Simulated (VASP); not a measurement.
# VN in VASP: work function with PBE+D3(BJ)

Aim: the work function of VN with PBE+D3(BJ).

All numbers are computed with VASP 6.6.1; they aren't measurements. Logs are shortened: lines on timing, memory, paths and dates and some standing lists are left out, and cuts for length are marked.

**1. Starting point**

The cell holds a slab with vacuum, 12 atoms: a = 2.886 Å, b = 2.886 Å, c = 24.203 Å, α = 90.00°, β = 90.00°, γ = 90.00°.

The cell was built by a generator and needn't be a form met in nature.

**2. Work function, PBE+D3(BJ)**

The input, INCAR:

```
ALGO = Normal
DIPOL = 0.5 0.5 0.500
EDIFF = 1E-6
ENCUT = 520
GGA = PE
IDIPOL = 3
ISIF = 2
ISMEAR = 1
IVDW = 12
KPAR = 4
LASPH = T
LCHARG = T
LDIPOL = T
LREAL = F
LVACPOTAV = T
LVHAR = T
LWAVE = F
NELM = 150
PREC = Accurate
SIGMA = 0.1
```

The input, KPOINTS:

```
k-points
0
Gamma
  13 13 1
```

The input, POSCAR:

```
VN                                      
1.0
    2.8857310900      0.0000000000      0.0000000000
    0.0000000000      2.8857310900      0.0000000000
    0.0000000000      0.0000000000     24.2026000000
  V               N             
     6     6
Direct
     0.0000000000000000    0.0000000000000000    0.2935265027241101
     0.5000000000000000    0.5000000000000000    0.3695897585598537
     0.0000000000000000    0.0000000000000000    0.4614787332517266
     0.5000000000000000    0.5000000000000000    0.5385212667482734
     0.0000000000000000    1.0000000000000000    0.6304102414401465
     0.5000000000000000    0.5000000000000000    0.7064734972758897
     0.5000000000000000    0.5000000000000000    0.2816793798054939
     0.0000000000000000    0.0000000000000000    0.3731127523179354
     0.5000000000000000    0.5000000000000000    0.4554449474335860
     0.0000000000000000    0.0000000000000000    0.5445550525664138
     0.5000000000000000    0.5000000000000000    0.6268872476820645
     0.0000000000000000    0.0000000000000000    0.7183206201945062
```

Potentials or basis: VASP PAW PBE potentials, release 64 (V_sv, N).

On the command line:

```bash
> cat potpaw_PBE.64/V_sv/POTCAR potpaw_PBE.64/N/POTCAR > POTCAR
> mpirun -np 4 vasp_std > vasp.out
```

OUTCAR:

```text
EDIFF = 1E-6
   ENCUT = 520
   GGA = PE
   ISIF = 2
   ISMEAR = 1
   IVDW = 12
   LASPH = T
   LREAL = F
   NELM = 150
   PREC = Accurate
 IVDW          = 12

 ion  position               nearest neighbor table
   1  0.000  0.000  0.294-   8 1.93   7 2.06   7 2.06   7 2.06   7 2.06   2 2.75   2 2.75   2 2.75
                             2 2.75
   2  0.500  0.500  0.370-   8 2.04   8 2.04   8 2.04   8 2.04   9 2.08   7 2.13   1 2.75   1 2.75
                             1 2.75   1 2.75
   3  0.000  0.000  0.461-  10 2.01   9 2.05   9 2.05   9 2.05   9 2.05   8 2.14   4 2.76   4 2.76
                             4 2.76   4 2.76
   4  0.500  0.500  0.539-   9 2.01  10 2.05  10 2.05  10 2.05  10 2.05  11 2.14   3 2.76   3 2.76
                             3 2.76   3 2.76
   5  0.000  0.000  0.630-  11 2.04  11 2.04  11 2.04  11 2.04  10 2.08  12 2.13   6 2.75   6 2.75
                             6 2.75   6 2.75
   6  0.500  0.500  0.706-  11 1.93  12 2.06  12 2.06  12 2.06  12 2.06   5 2.75   5 2.75   5 2.75
                             5 2.75
   7  0.500  0.500  0.282-   1 2.06   1 2.06   1 2.06   1 2.06   2 2.13
   8  0.000  0.000  0.373-   1 1.93   2 2.04   2 2.04   2 2.04   2 2.04   3 2.14
   9  0.500  0.500  0.455-   4 2.01   3 2.05   3 2.05   3 2.05   3 2.05   2 2.08
  10  0.000  0.000  0.545-   3 2.01   4 2.05   4 2.05   4 2.05   4 2.05   5 2.08
  11  0.500  0.500  0.627-   6 1.93   5 2.04   5 2.04   5 2.04   5 2.04   4 2.14
  12  0.000  0.000  0.718-   6 2.06   6 2.06   6 2.06   6 2.06   5 2.13

  LATTYP: Found a simple tetragonal cell.
 ALAT       =     2.8857310900
 C/A-ratio  =     8.3869907643

  Lattice vectors:

 A1 = (   2.8857310900,   0.0000000000,   0.0000000000)
 A2 = (   0.0000000000,   2.8857310900,   0.0000000000)
 A3 = (   0.0000000000,   0.0000000000,  24.2026000000)

Analysis of symmetry for initial positions (statically):
=====================================================================
 Subroutine PRICEL returns:
 Original cell was already a primitive cell.

 Routine SETGRP: Setting up the symmetry group for a
 simple tetragonal supercell.

 Subroutine GETGRP returns: Found 16 space group operations
 (whereof  8 operations were pure point group operations)
 out of a pool of 16 trial point group operations.

The static configuration has the point symmetry C_4v.
 The point group associated with its full space group is D_4h.

Analysis of symmetry for dynamics (positions and initial velocities):
=====================================================================
 Subroutine PRICEL returns:
 Original cell was already a primitive cell.

 Routine SETGRP: Setting up the symmetry group for a
 simple tetragonal supercell.

 Subroutine GETGRP returns: Found 16 space group operations
 (whereof  8 operations were pure point group operations)
 out of a pool of 16 trial point group operations.

The dynamic configuration has the point symmetry C_4v.
 The point group associated with its full space group is D_4h.

 Subroutine INISYM returns: Found 16 space group operations
 (whereof  8 operations are pure point group operations),
 and found     1 'primitive' translations

----------------------------------------------------------------------------------------

                                     Primitive cell

  volume of cell :     201.5458

  direct lattice vectors                    reciprocal lattice vectors
     2.885731090  0.000000000  0.000000000     0.346532636  0.000000000  0.000000000
     0.000000000  2.885731090  0.000000000     0.000000000  0.346532636  0.000000000
     0.000000000  0.000000000 24.202600000     0.000000000  0.000000000  0.041317875

  length of vectors
     2.885731090  2.885731090 24.202600000     0.346532636  0.346532636  0.041317875

  position of ions in fractional coordinates (direct lattice)
     0.000000000  0.000000000  0.293526503
     0.500000000  0.500000000  0.369589759
     0.000000000  0.000000000  0.461478733
     0.500000000  0.500000000  0.538521267
     0.000000000  0.000000000  0.630410241
     0.500000000  0.500000000  0.706473497
     0.500000000  0.500000000  0.281679380
     0.000000000  0.000000000  0.373112752
     0.500000000  0.500000000  0.455444947
     0.000000000  0.000000000  0.544555053
     0.500000000  0.500000000  0.626887248
     0.000000000  0.000000000  0.718320620

  ion indices of the primitive-cell ions
   primitive index   ion index
                 1           1
                 2           2
                 3           3
                 4           4
                 5           5
                 6           6
                 7           7
                 8           8
                 9           9
                10          10
                11          11
                12          12

----------------------------------------------------------------------------------------

 KPOINTS: k-points

Automatic generation of k-mesh.
 Grid dimensions read from file:
 generate k-points for:   13   13    1

 Generating k-lattice:

  Cartesian coordinates                     Fractional coordinates (reciprocal lattice)
     0.026656357  0.000000000  0.000000000     0.076923077  0.000000000  0.000000000
     0.000000000  0.026656357  0.000000000     0.000000000  0.076923077  0.000000000
     0.000000000  0.000000000  0.041317875     0.000000000  0.000000000  1.000000000

  Length of vectors
     0.026656357  0.026656357  0.041317875

  Shift w.r.t. Gamma in fractional coordinates (k-lattice)
     0.000000000  0.000000000  0.000000000

 Subroutine IBZKPT returns following result:
 ===========================================

 Found     28 irreducible k-points:

 Following reciprocal coordinates:
            Coordinates               Weight
  0.000000  0.000000  0.000000      1.000000
  0.076923  0.000000  0.000000      4.000000
  0.153846  0.000000  0.000000      4.000000
  0.230769  0.000000  0.000000      4.000000
  0.307692  0.000000  0.000000      4.000000
  0.384615  0.000000  0.000000      4.000000
[... 16 lines left out ...]
  0.307692  0.307692  0.000000      4.000000
  0.384615  0.307692  0.000000      8.000000
 [... further k-points ...]
   k-points           NKPTS =     28   k-points in BZ     NKDIM =     28   number of bands    NBANDS=     64
   number of dos      NEDOS =    301   number of ions     NIONS =     12
   total plane-waves  NPLWV = 103680
   dimension x,y,z NGX =    24 NGY =   24 NGZ =  180
   dimension x,y,z NGXF=    48 NGYF=   48 NGZF=  360
   ions per type =               6   6
   NGX,Y,Z   is equivalent  to a cutoff of  13.83, 13.83, 12.36 a.u.
   NGXF,Y,Z  is equivalent  to a cutoff of  27.65, 27.65, 24.73 a.u.
 SYSTEM =  unknown system
   PREC   = accura    normal or accurate (medium, high low for compatibility)
   ISTART =      0    job   : 0-new  1-cont  2-samecut
   ICHARG =      2    charge: 1-file 2-atom 10-const
   ISPIN  =      1    spin polarized calculation?
   LNONCOLLINEAR =      F non collinear calculations
   LSORBIT =      F    spin-orbit coupling
   LASPH  =      T    aspherical Exc in radial PAW
   ENCUT  =  520.0 eV  38.22 Ry    6.18 a.u.   5.37  5.37 45.00*2*pi/ulx,y,z
   NELM   =    150;   NELMIN=  2; NELMDL= -5     # of ELM steps
   EDIFF  = 0.1E-05   stopping-criterion for ELM
   LREAL  =      F    real-space projection
   EDIFFG = 0.1E-04   stopping-criterion for IOM
   NSW    =      0    number of steps for IOM
   IBRION =     -1    ionic relax: 0-MD 1-quasi-New 2-CG
   NFREE  =      0    steps in history (QN), initial steepest desc. (CG)
   ISIF   =      2    stress and relaxation
   ISYM   =      2    0-nonsym 1-usesym 2-fastsym
   POTIM  = 0.5000    time-step for ionic-motion
   TEBEG  =    0.0;   TEEND  =   0.0 temperature during run
   PSTRESS=    0.0 pullay stress
   NELECT =     108.0000    total number of electrons
   NUPDOWN=      -1.0000    fix difference up-down
   EMIN   =  10.00;   EMAX   =-10.00  energy-range for DOS
   EFERMI =   0.00;   METHOD = LEGACY
   ISMEAR =     1;   SIGMA  =   0.10  broadening in eV -4-tet -1-fermi 0-gaus
   EFERMI_NEDOS =   21; number of points for ismear=-14 and -15
   IALGO  =     38    algorithm
   IMIX   =      4    mixing-type and parameters
     AMIX     =   0.40;   BMIX     =  1.00
     AMIX_MAG =   1.60;   BMIX_MAG =  1.00
  volume/ion in A,a.u.               =      16.80       113.34
  Fermi-wavevector in a.u.,A,eV,Ry     =   1.329714  2.512795 24.056988  1.768139
  Thomas-Fermi vector in A             =   2.458855
   LORBIT       =      0    0 simple, 1 ext, 2 COOP (PROOUT), +10 PAW based schemes
   GGA     = PE    functional components
   LHFCALC =     F    Hartree Fock is set to
   AEXX    =    0.0000 exact exchange contribution
   IVDW    =    12    specifies the selected vdW correction
   LEPSILON=     F    determine dielectric tensor
   LRPA    =     F    only Hartree local field effects (RPA)
 non-spin polarized calculation
 Methfessel and Paxton  Order N= 1 SIGMA  =   0.10
  energy-cutoff  :      520.00
  volume of cell :      201.55
 maximum number of plane-waves:      5489
 NGX is ok and might be reduce to    24
   NGX = 11   NGY = 11   NGZ = 91

 number of electron     107.9999979 magnetization

 dipolmoment           0.000000      0.000000      0.000000 electrons x Angstroem

 Free energy of the ion-electron system (eV)
  ---------------------------------------------------
  ext. energy  EPLUGINS =         0.00000000
  ---------------------------------------------------
  free energy    TOTEN  =      -115.25073412 eV

  energy without entropy =     -115.24541365  energy(sigma->0) =     -115.24896063

 E-fermi :   4.2872     XC(G=0):  -7.7285

 val. band max:        4.2832445596   @ k =   0.4615   0.1538   0.0000
 cond. band min:       4.3005438064   @ k =   0.3846   0.0000   0.0000
 fundamental gap:      0.0172992468
 Fermi energy:         4.2871711778

 k-point     1 :       0.0000    0.0000    0.0000
  band No.  band energies     occupation
      1     -61.0915      2.00000
      2     -61.0037      2.00000
      3     -60.9757      2.00000
      4     -60.9728      2.00000
      5     -60.8778      2.00000
      6     -60.8772      2.00000
[... 56 lines left out ...]
     63       4.5409     -0.00195
     64       4.5409     -0.00195

 k-point     2 :       0.0769    0.0000    0.0000
  band No.  band energies     occupation
      1     -61.0885      2.00000
      2     -61.0029      2.00000
      3     -60.9728      2.00000
      4     -60.9703      2.00000
      5     -60.8776      2.00000
      6     -60.8771      2.00000
[... 56 lines left out ...]
     63       4.5858     -0.00020
     64       4.7333     -0.00000

 k-point     3 :       0.1538    0.0000    0.0000
  band No.  band energies     occupation
      1     -61.0799      2.00000
      2     -61.0010      2.00000
      3     -60.9645      2.00000
      4     -60.9630      2.00000
      5     -60.8772      2.00000
      6     -60.8769      2.00000
[... 1396 lines left out ...]
     63       5.5367     -0.00000
     64       5.5651     -0.00000

 k-point    24 :       0.3846    0.3077    0.0000
  band No.  band energies     occupation
      1     -61.0104      2.00000
      2     -60.9919      2.00000
      3     -60.8984      2.00000
      4     -60.8984      2.00000
      5     -60.8713      2.00000
      6     -60.8713      2.00000
[... 56 lines left out ...]
     63       5.6382     -0.00000
     64       5.6754     -0.00000

 [... further k-points ...]

------------------------ aborting loop because EDIFF is reached ----------------------------------------

 Edisp (eV)   -4.64756

 E8    (eV) :    -1.9661

  FORCE on cell =-STRESS in cart. coord.  units (eV):
  Direction    XX          YY          ZZ          XY          YZ          ZX
  --------------------------------------------------------------------------------------
  -------------------------------------------------------------------------------------
  Total      -8.23083    -8.23083    -0.08842     0.00000     0.00000     0.00000
  in kB     -65.43052   -65.43052    -0.70290     0.00000     0.00000     0.00000
  external pressure =      -43.85 kB  Pullay stress =        0.00 kB

 VOLUME and BASIS-vectors are now :
 -----------------------------------------------------------------------------
  energy-cutoff  :      520.00
  volume of cell :      201.55
      direct lattice vectors                 reciprocal lattice vectors
     2.885731090  0.000000000  0.000000000     0.346532636  0.000000000  0.000000000
     0.000000000  2.885731090  0.000000000     0.000000000  0.346532636  0.000000000
     0.000000000  0.000000000 24.202600000     0.000000000  0.000000000  0.041317875

 POSITION                                       TOTAL-FORCE (eV/Angst)
 -----------------------------------------------------------------------------------
      0.00000      0.00000      7.10410         0.000000     -0.000000     -0.009250
      1.44287      1.44287      8.94503         0.000000     -0.000000     -0.005587
      0.00000      0.00000     11.16899         0.000000     -0.000000      0.002169
      1.44287      1.44287     13.03361         0.000000      0.000000     -0.002169
      0.00000      0.00000     15.25757         0.000000      0.000000      0.005587
      1.44287      1.44287     17.09850        -0.000000     -0.000000      0.009250
      1.44287      1.44287      6.81737         0.000000     -0.000000      0.003858
      0.00000      0.00000      9.03030         0.000000     -0.000000      0.000934
      1.44287      1.44287     11.02295         0.000000     -0.000000     -0.000810
      0.00000      0.00000     13.17965         0.000000      0.000000      0.000810
      1.44287      1.44287     15.17230         0.000000      0.000000     -0.000934
      0.00000      0.00000     17.38523         0.000000      0.000000     -0.003858
 -----------------------------------------------------------------------------------
    total drift:                                0.000000     -0.000000      0.000000

  FREE ENERGIE OF THE ION-ELECTRON SYSTEM (eV)
  ---------------------------------------------------
  free  energy   TOTEN  =      -119.8982974769 eV

  energy  without entropy=     -119.8929770121  energy(sigma->0) =     -119.89652399

 vacuum level on the upper side and lower side of the slab         8.169         8.169
```

Wall time 3.8 min (4 MPI ranks of Intel Xeon Platinum 8559C (Emerald Rapids), shared host); peak memory 0.46 GiB.

Results:

```yaml
Free_energy: -119.8983 eV
Largest_force: 0.009 eV/Å
Band_gap_on_the_k_mesh: none (metal or under the smearing width)
Dispersion_energy_per_atom: -0.387 eV
Work_function_of_the_upper_face: 3.88 eV
Work_function_of_the_lower_face: 3.88 eV
```

Forces on the atoms (eV/Å):
```
V    0.000  0.000 -0.009
V    0.000  0.000 -0.006
V    0.000  0.000  0.002
V    0.000  0.000 -0.002
V    0.000  0.000  0.006
V    0.000  0.000  0.009
N    0.000  0.000  0.004
N    0.000  0.000  0.001
N    0.000  0.000 -0.001
N    0.000  0.000  0.001
N    0.000  0.000 -0.001
N    0.000  0.000 -0.004
```

Caveat: the run has no spin polarisation. With open d or f shells a metallic result of PBE can be an artefact of self-interaction; +U or a hybrid may open a gap.
